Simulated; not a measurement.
BeSe, NiAs type, relaxed with r2SCAN: 8 runs, each a construction of maximally localised Wannier functions. Space group P6_3/mmc (No. 194), hexagonal; a = 3.515 Å, c = 5.550 Å in the conventional setting, 14.84 Å³ an atom. Be is surrounded by 6 Se at 2.46 Å; Se is surrounded by 6 Be at 2.46 Å. No spin polarisation. The prototype was imposed, so other structures may be more stable.

```yaml
crystal:
  lattice:
    - [3.51451, 0.00000, 0.00000]
    - [-1.75726, 3.04366, 0.00000]
    - [0.00000, 0.00000, 5.54955]
  atoms:
    - { symbol: Be, position: [0.00000, 0.00000, 0.00000] }
    - { symbol: Be, position: [0.00000, 0.00000, 0.50000] }
    - { symbol: Se, position: [0.33333, 0.66667, 0.25000] }
    - { symbol: Se, position: [0.66667, 0.33333, 0.75000] }
```

Windows count from the top of the filled bands; a dash means that no such window was set (without an outer window there is no disentanglement). Rows marked drawn have settings drawn at random (some not listed).

```tsv
functional	SCF mesh	trial orbitals	functions	mesh	window (eV)	frozen (eV)	settings	Ω total (Å²)	Ω invariant (Å²)	largest spread (Å²)	least projectability	interpolation miss of the model's filled bands (eV, to the nearest computed level)
PBE	6×6×4	Se s, Se p	8	6×6×4	–	–	chosen	14.80	12.65	2.19	0.81	0.100
PBE	6×6×4	Se s, Se p	8	6×6×2	–	–	chosen	13.79	11.63	2.09	0.81	0.309
PBE	6×6×4	Se s, Se p	8	12×12×4	–	–	chosen	15.68	13.63	2.29	0.81	0.052
PBE	6×6×4	Se p	6	6×6×4	–	–	chosen	15.73	15.20	2.77	0.71	0.100
r2SCAN	6×6×4	Se s, Se p	8	6×6×4	–	–	chosen	14.14	12.04	2.07	0.83	0.087
r2SCAN	6×6×4	Se p	6	6×6×4	–	–	chosen	15.09	14.63	2.63	0.72	0.086
HSE06	6×6×4	Se s, Se p	8	6×6×4	–	–	chosen	14.14	12.05	2.07	0.84	–
PBE	6×6×4	Be s, Se p (plain search)	8	6×6×4	-10.0 to +12.4	-7.0 to +1.2	drawn	19.94	19.23	2.55	0.24	0.099
```

1 of the rows take their functions from a window without a frozen part or with a poor projection: such a subspace needn't follow the bands named, so its spread can't be set beside the others.

A dash in the last column means that the miss wasn't evaluated.

For Se s, Se p with PBE the spread goes 13.79 Å² (6×6×2), 14.80 Å² (6×6×4), 15.68 Å² (12×12×4).

The runs are scalar-relativistic, without spin-orbit coupling.

Timing: 8 timed runs behind this (inputs of 4 atoms) took 2 s to 2.2 min of wall time each (median 4.1 s), on 4 threads of Arm Neoverse V1. Launch command: `dft run input.yaml --threads 4 --pin off --max-ram 3686MiB --backend cpu --events-out ev --progress --plain --runs-dir out`. The hosts were shared, so the times are rough. The program was a development build.
